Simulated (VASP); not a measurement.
# GaSb: relaxed cell and band gap, by functional

GaSb, F-43m (no. 216), 2 atoms in the cell.

| Functional | Volume (Å³/atom) | Change from the starting volume (fraction) | Gap, path and mesh (eV) |
|---|---|---|---|
| OPTX + LYP (libxc) | 30.77 | 0.075 | 0.00 |
| Wu-Cohen (libxc) | 28.65 | 0.001 | 0.00 |
| SOGGA11 (libxc) | 29.00 | 0.013 | 0.35 |
| HCTH/407 (libxc) | 30.99 | 0.082 | 0.00 |
| PBEint (libxc) | 29.05 | 0.015 | 0.00 |
| HTBS (libxc) | 28.84 | 0.007 | 0.00 |
| N12 (libxc) | 28.69 | 0.002 | 0.00 |
| LDA, PW92 (libxc) | 27.65 | -0.034 | – |

Limits: rows 1, 2, 4, 5, 6, 7: A zero gap at this level doesn't show that the crystal is a metal; spin-orbit coupling is left out, and with elements this heavy it changes the gap.

## Input of the first row

INCAR.step1:
```
SYSTEM = GaSb
PREC = Accurate ; ENCUT = 600
EDIFF = 1E-7 ; ISMEAR = 0
SIGMA = 0.02 ; LREAL = .FALSE.
LASPH = .TRUE. ; GGA_COMPAT = .FALSE.
ALGO = Normal ; NELM = 150
ISIF = 3 ; LWAVE = .FALSE.
LCHARG = .FALSE. ; GGA = LIBXC
LIBXC1 = GGA_X_OPTX ; LIBXC2 = GGA_C_LYP
IBRION = 2 ; EDIFFG = -0.005
NSW = 60
```

INCAR.step2, as INCAR.step1 but for:
```
- NSW = 60
+ NSW = 40
```

INCAR.step3, as INCAR.step2 but for:
```
- ISIF = 3
- IBRION = 2
- EDIFFG = -0.005
- NSW = 40
+ ISIF = 2
+ NBANDS = 16
```

KPOINTS:
```
k-points
0
Gamma
  6 6 6
```

KPOINTS_OPT:
```
path GXWKGLUWLK,UX
8
line-mode
reciprocal
 0.0000000000  0.0000000000  0.0000000000  G
 0.5000000000  0.0000000000  0.5000000000  X

 0.5000000000  0.0000000000  0.5000000000  X
 0.5000000000  0.2500000000  0.7500000000  W

 0.5000000000  0.2500000000  0.7500000000  W
 0.3750000000  0.3750000000  0.7500000000  K

 0.3750000000  0.3750000000  0.7500000000  K
 0.0000000000  0.0000000000  0.0000000000  G

 0.0000000000  0.0000000000  0.0000000000  G
 0.5000000000  0.5000000000  0.5000000000  L

 0.5000000000  0.5000000000  0.5000000000  L
 0.6250000000  0.2500000000  0.6250000000  U

 0.6250000000  0.2500000000  0.6250000000  U
 0.5000000000  0.2500000000  0.7500000000  W

 0.5000000000  0.2500000000  0.7500000000  W
 0.5000000000  0.5000000000  0.5000000000  L

 0.5000000000  0.5000000000  0.5000000000  L
 0.3750000000  0.3750000000  0.7500000000  K

 0.6250000000  0.2500000000  0.6250000000  U
 0.5000000000  0.0000000000  0.5000000000  X
```

POSCAR.step1:
```
GaSb
1.0
    0.0000000000      3.0590000000      3.0590000000
    3.0590000000      0.0000000000      3.0590000000
    3.0590000000      3.0590000000      0.0000000000
Sb Ga
1 1
Direct
    0.7500000000      0.7500000000      0.7500000000
    0.0000000000      0.0000000000      0.0000000000
```

Commands (each step's output is kept before the next begins):
```
cat potpaw_PBE.64/Sb/POTCAR potpaw_PBE.64/Ga_d/POTCAR > POTCAR
cp INCAR.step1 INCAR
cp POSCAR.step1 POSCAR
mpirun -np 1 vasp_std > vasp.out
cp CONTCAR POSCAR
rm WAVECAR CHG
cp INCAR.step2 INCAR
mpirun -np 1 vasp_std > vasp.out
cp CONTCAR POSCAR
rm WAVECAR CHG
cp INCAR.step3 INCAR
mpirun -np 1 vasp_std > vasp.out
```

Changes of the last row against the first:
```
(all steps)
- LIBXC1 = GGA_X_OPTX
- LIBXC2 = GGA_C_LYP
+ LIBXC1 = LDA_X
+ LIBXC2 = LDA_C_PW
- cat potpaw_PBE.64/Sb/POTCAR potpaw_PBE.64/Ga_d/POTCAR > POTCAR
+ cat potpaw_LDA.64/Sb/POTCAR potpaw_LDA.64/Ga_d/POTCAR > POTCAR
```

VASP 6.6.1 took 72 s on 1 core (AMD EPYC 9R45 (Zen 5)), a shared host.
